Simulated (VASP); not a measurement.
# RbB6H6 (Fm-3) in VASP: further runs, part 2 of 2

VASP 6.6.1. Earlier steps stand in the parts before.

### 3 Electric field gradients, PBEsol

INCAR reads:

```
SYSTEM = RbB6H6
  PREC = Accurate
  ENCUT = 520
  EDIFF = 1E-8
  ISMEAR = -1
  SIGMA = 0.05
  LREAL = Auto
  LASPH = .True.
  NELM = 100
  ALGO = Fast
  ISIF = 2
  LWAVE = .False.
  LCHARG = .False.
  GGA = PS
  LEFG = .True.
  NBANDS = 52
```

KPOINTS reads:

```
Automatic mesh
0
Gamma
  5 5 5
  0 0 0
```

POSCAR reads:

```
RbB6H6
1.0
    0.0000000000      5.4398570600      5.4398570600
    5.4398570600      0.0000000000      5.4398570600
    5.4398570600      5.4398570600      0.0000000000
Rb B H
2 12 12
Direct
    0.2500000000      0.2500000000      0.2500000000
    0.7500000000      0.7500000000      0.7500000000
    0.9491504037      0.0508495963      0.7862317356
    0.7862317356      0.2137682644      0.9491504037
    0.9491504037      0.2137682644      0.0508495963
    0.0508495963      0.2137682644      0.7862317356
    0.0508495963      0.7862317356      0.9491504037
    0.2137682644      0.9491504037      0.7862317356
    0.7862317356      0.9491504037      0.0508495963
    0.9491504037      0.7862317356      0.2137682644
    0.7862317356      0.0508495963      0.2137682644
    0.0508495963      0.9491504037      0.2137682644
    0.2137682644      0.7862317356      0.0508495963
    0.2137682644      0.0508495963      0.9491504037
    0.6344101539      0.3655898461      0.9113898688
    0.9113898688      0.0886101312      0.6344101539
    0.9113898688      0.3655898461      0.0886101312
    0.0886101312      0.3655898461      0.6344101539
    0.0886101312      0.6344101539      0.9113898688
    0.3655898461      0.9113898688      0.6344101539
    0.6344101539      0.9113898688      0.0886101312
    0.9113898688      0.6344101539      0.3655898461
    0.6344101539      0.0886101312      0.3655898461
    0.0886101312      0.9113898688      0.3655898461
    0.3655898461      0.6344101539      0.0886101312
    0.3655898461      0.0886101312      0.9113898688
```

Potentials or basis: VASP PAW PBE potentials, release 64 (Rb_sv, B, H).

Started as:

```bash
$ cat potpaw_PBE.64/Rb_sv/POTCAR potpaw_PBE.64/B/POTCAR potpaw_PBE.64/H/POTCAR > POTCAR
$ mpirun -np 1 vasp_std > vasp.out
```

OUTCAR:

```text
SYSTEM = RbB6H6
   PREC = Accurate
   ENCUT = 520
   EDIFF = 1E-8
   ISMEAR = -1
   LREAL = Auto
   LASPH = .True.
   NELM = 100
   ISIF = 2
   GGA = PS

 ion  position               nearest neighbor table
   1  0.250  0.250  0.250-  15 2.99  16 2.99  17 2.99  18 2.99  19 2.99  20 2.99  21 2.99  22 2.99
                            23 2.99  24 2.99  25 2.99  26 2.99   4 3.52   9 3.52  11 3.52   7 3.52
   2  0.750  0.750  0.750-  15 2.99  16 2.99  17 2.99  18 2.99  19 2.99  20 2.99  21 2.99  22 2.99
                            23 2.99  24 2.99  25 2.99  26 2.99   3 3.52   7 3.52   9 3.52  10 3.52
   3  0.949  0.051  0.786-  16 1.20   4 1.77   7 1.78   8 1.78   9 1.78   6 1.78   2 3.52   1 3.52

   4  0.786  0.214  0.949-  15 1.20   3 1.77   6 1.78   9 1.78  11 1.78   5 1.78   2 3.52   1 3.52

   5  0.949  0.214  0.051-  17 1.20  11 1.77   4 1.78  12 1.78  14 1.78   6 1.78   2 3.52   1 3.52
[... 19 lines left out ...]
  15  0.634  0.366  0.911-   4 1.20   2 2.99   1 2.99
  16  0.911  0.089  0.634-   3 1.20   2 2.99   1 2.99
[... 855 lines left out ...]
 (convention: |V_zz| > |V_xx| > |V_yy|)
----------------------------------------------------------------------
 ion       V_xx      V_yy      V_zz     asymmetry (V_yy - V_xx)/ V_zz
----------------------------------------------------------------------
   1      -0.000    -0.000     0.000       0.000
   2      -0.000    -0.000     0.000       0.000
   3       4.963     4.499    -9.461       0.049
   4       4.963     4.499    -9.461       0.049
   5       4.963     4.499    -9.461       0.049
   6       4.963     4.499    -9.461       0.049
[... 18 lines left out ...]
  25     -10.171    -9.190    19.361       0.051
  26     -10.171    -9.191    19.361       0.051
----------------------------------------------------------------------

           NMR quadrupolar parameters

 Cq : quadrupolar parameter    Cq=e*Q*V_zz/h
 eta: asymmetry parameters     (V_yy - V_xx)/ V_zz
 Q  : nuclear electric quadrupole moment in mb (millibarn)
----------------------------------------------------------------------
 ion       Cq(MHz)       eta       Q (mb)
----------------------------------------------------------------------
   1       0.000       0.000       1.000
   2       0.000       0.000       1.000
   3      -0.023       0.049       1.000
   4      -0.023       0.049       1.000
   5      -0.023       0.049       1.000
   6      -0.023       0.049       1.000
[... 18 lines left out ...]
  25       0.047       0.051       1.000
  26       0.047       0.051       1.000
----------------------------------------------------------------------
```

OSZICAR:

```text
N       E                     dE             d eps       ncg     rms          rms(c)
DAV:   1     0.265723484003E+03    0.26572E+03   -0.27497E+04  1144   0.107E+03
DAV:   2    -0.124609424320E+03   -0.39033E+03   -0.37440E+03  1516   0.222E+02
DAV:   3    -0.148627125431E+03   -0.24018E+02   -0.23905E+02  1576   0.551E+01
[... 37 lines left out ...]
RMM:  41    -0.135312249907E+03   -0.10393E-07   -0.11785E-07   480   0.403E-04    0.108E-05
RMM:  42    -0.135312249917E+03   -0.96879E-08   -0.11380E-07   467   0.394E-04    0.121E-05
RMM:  43    -0.135312249926E+03   -0.90945E-08   -0.10519E-07   455   0.383E-04    0.132E-05
RMM:  44    -0.135312249935E+03   -0.88244E-08   -0.10242E-07   461   0.375E-04    0.147E-05
RMM:  45    -0.135312249943E+03   -0.82564E-08   -0.93765E-08   411   0.365E-04
   1 F= -.13531225E+03 E0= -.13531225E+03  d E =-.610934E-10
```

Wall time 21 min (1 thread of Intel Xeon Platinum 8488C (Sapphire Rapids), shared host); peak memory 0.54 GiB.

What came out:

```
Free energy            : -135.3122 eV
Pressure               : -0.3 GPa
Largest force          : 0.196 eV/Å
Band gap on the k mesh : 5.48 eV, indirect (least direct gap 5.67 eV)
```

Forces on the atoms (eV/Å):
```
Rb   0.000  0.000  0.000
Rb   0.000  0.000  0.000
B    0.092  0.173  0.000
B   -0.092  0.173  0.000
B   -0.173  0.000 -0.092
B    0.000  0.092 -0.173
B    0.173  0.000  0.092
B    0.173  0.000 -0.092
B    0.000  0.092  0.173
B    0.000 -0.092  0.173
B   -0.173  0.000  0.092
B   -0.092 -0.173  0.000
B    0.092 -0.173  0.000
B    0.000 -0.092 -0.173
H    0.084 -0.115  0.000
H   -0.084 -0.115  0.000
H    0.115  0.000  0.084
H    0.000 -0.084  0.115
H   -0.115  0.000 -0.084
H   -0.115  0.000  0.084
H    0.000 -0.084 -0.115
H    0.000  0.084 -0.115
H    0.115  0.000 -0.084
H    0.084  0.115  0.000
H   -0.084  0.115  0.000
H    0.000  0.084  0.115
```

Electric field gradients, principal values (V/Å²):
```
atom     Vxx      Vyy     Vzz
1 Rb   0.000    0.000   0.000
2 Rb   0.000    0.000   0.000
 3 B   4.499    4.963  -9.461
 4 B   4.499    4.963  -9.461
 5 B   4.499    4.963  -9.461
 6 B   4.499    4.963  -9.461
 7 B   4.499    4.963  -9.461
 8 B   4.499    4.963  -9.461
 9 B   4.499    4.963  -9.461
10 B   4.499    4.963  -9.461
11 B   4.499    4.963  -9.461
12 B   4.499    4.963  -9.461
13 B   4.499    4.963  -9.461
14 B   4.499    4.963  -9.461
15 H  -9.190  -10.171  19.361
16 H  -9.191  -10.171  19.361
17 H  -9.191  -10.171  19.361
18 H  -9.190  -10.171  19.361
19 H  -9.191  -10.171  19.361
20 H  -9.190  -10.171  19.361
21 H  -9.191  -10.171  19.361
22 H  -9.190  -10.171  19.361
23 H  -9.190  -10.171  19.361
24 H  -9.191  -10.171  19.361
25 H  -9.190  -10.171  19.361
26 H  -9.191  -10.171  19.361
```

Caveat: the PAW data sets were made with another functional, which shifts forces and pressure a little; an odd mesh through Γ misses points on the zone boundary, where band edges often lie.
